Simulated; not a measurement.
Optical constants of TaSO

Method: DFT PBE+D3(BJ), scalar-relativistic, plane waves, PAW. Settings: 420 eV plane-wave cutoff, Γ-centred 15×15×8 mesh, Fermi-Dirac smearing of 0.15 eV. No spin polarisation.

Relaxed structure:
```
Ta S O
1.0
     3.18640    0.00000    0.00000
    -1.59320    2.75951    0.00000
     0.00000    0.00000    5.34406
Ta S O
1 1 1
Direct
  0.00000 0.00000 0.96370
  0.33333 0.66667 0.26463
  0.66667 0.33333 0.77168
```

The cell was built by swapping an element in a database structure (itself possibly hypothetical) and relaxing; it need not be the stable form of this composition. In a metal these results depend on the k mesh and the smearing. Spin polarisation was left out, and a magnetic state may lie lower. Spin–orbit coupling is left out, which matters for heavy elements. A semilocal functional can close a gap that the real compound has.

Independent-particle response (no local fields, no excitons) on a 24×24×14 mesh, broadened by 0.1 eV; the Drude term is undamped and its weight carries the smearing above, which sets much of it in a semimetal. The run couldn't bound its error over part or most of this range, so small peaks and near ties are unsure. Light polarised along z. ε₁ lacks the small share of bands above those solved.

(1) Tabulate ε₁ and ε₂ against photon energy.

(2) Where is the highest local maximum of ε₂ between 0.3 and 12 eV?

## Answers

(1)
| E (eV) | ε₁ | ε₂ |
| --- | --- | --- |
| 0.3 | -0.23 | 0.02 |
| 0.6 | 5.47 | 0.12 |
| 0.9 | 6.66 | 0.27 |
| 1.2 | 6.87 | 0.59 |
| 1.5 | 7.16 | 0.41 |
| 1.8 | 7.50 | 0.49 |
| 2.1 | 7.94 | 0.58 |
| 2.4 | 8.73 | 0.95 |
| 2.7 | 8.84 | 2.15 |
| 3.0 | 8.54 | 2.75 |
| 3.3 | 8.32 | 2.91 |
| 3.6 | 8.30 | 3.74 |
| 3.9 | 7.65 | 4.28 |
| 4.2 | 7.12 | 4.36 |
| 4.5 | 6.95 | 4.20 |
| 4.8 | 6.61 | 4.25 |
| 5.1 | 6.95 | 3.81 |
| 5.4 | 7.74 | 3.84 |
| 5.7 | 8.85 | 4.76 |
| 6.0 | 9.37 | 7.47 |
| 6.3 | 7.22 | 9.49 |
| 6.6 | 5.15 | 8.78 |
| 6.9 | 5.02 | 7.76 |
| 7.2 | 7.19 | 9.40 |
| 7.5 | 2.27 | 13.92 |
| 7.8 | -1.89 | 9.19 |
| 8.1 | -0.97 | 7.79 |
| 8.4 | -1.57 | 5.58 |
| 8.7 | 1.20 | 5.24 |
| 9.0 | 1.26 | 5.75 |
| 9.3 | 2.34 | 6.71 |
| 9.6 | 0.50 | 8.65 |
| 9.9 | -0.79 | 8.56 |
| 10.2 | -2.85 | 7.58 |
| 10.5 | -3.45 | 6.82 |
| 10.8 | -5.61 | 5.17 |
| 11.1 | -3.90 | 2.40 |
| 11.4 | -2.77 | 2.54 |
| 11.7 | -2.71 | 2.46 |
| 12.0 | -2.57 | 2.23 |

(2) At 7.5 eV, where ε₂ = 13.9.

The PBE+D3(BJ) single point behind this (3 atoms in its input) took 5.8 min of wall time on one thread (processor not recorded). The program was a development build.
